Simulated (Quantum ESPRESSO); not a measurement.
Crystal: MoP.

```
CELL_PARAMETERS angstrom
0.00000 2.47573 2.47573
2.47573 0.00000 2.47573
2.47573 2.47573 0.00000
ATOMIC_POSITIONS crystal
Mo 0.50000 0.50000 0.50000
P 0.00000 0.00000 0.00000
```

The cell was built by a generator and needn't be a form met in nature.

Base run:

* Program: Quantum ESPRESSO 7.5
* Functional: PBEsol
* Potentials or basis: SSSP 1.3 efficiency PBE
* Cutoff: 816 eV
* Density cutoff: 5987 eV
* k mesh: 9 × 9 × 9
* Occupations: fermi-dirac, width 0.05 eV
* Spin: no spin polarisation
* Hubbard terms: Mo d U = 3 eV

Its results: band gap on the k mesh none (metal or under the smearing width); pressure -5.7 GPa.

Problem. The run is repeated on the same cell with these changes: hubbard terms from Mo d U = 3 eV to Mo d U = 8 eV. What comes out?

Solution. Band gap on the k mesh none (metal or under the smearing width); pressure -5.1 GPa.

Caveats: the potentials were made for another functional, which shifts forces and pressure; U without spin polarisation on a metal has little footing; the U is typed as a test and isn't derived for this compound.

Cost: of two timed runs behind this (PBEsol+U single point; inputs of 2 atoms), the shorter took 34 s of wall time and the longer 51 s, on one thread of Arm Neoverse V1. The hosts were shared with other jobs.
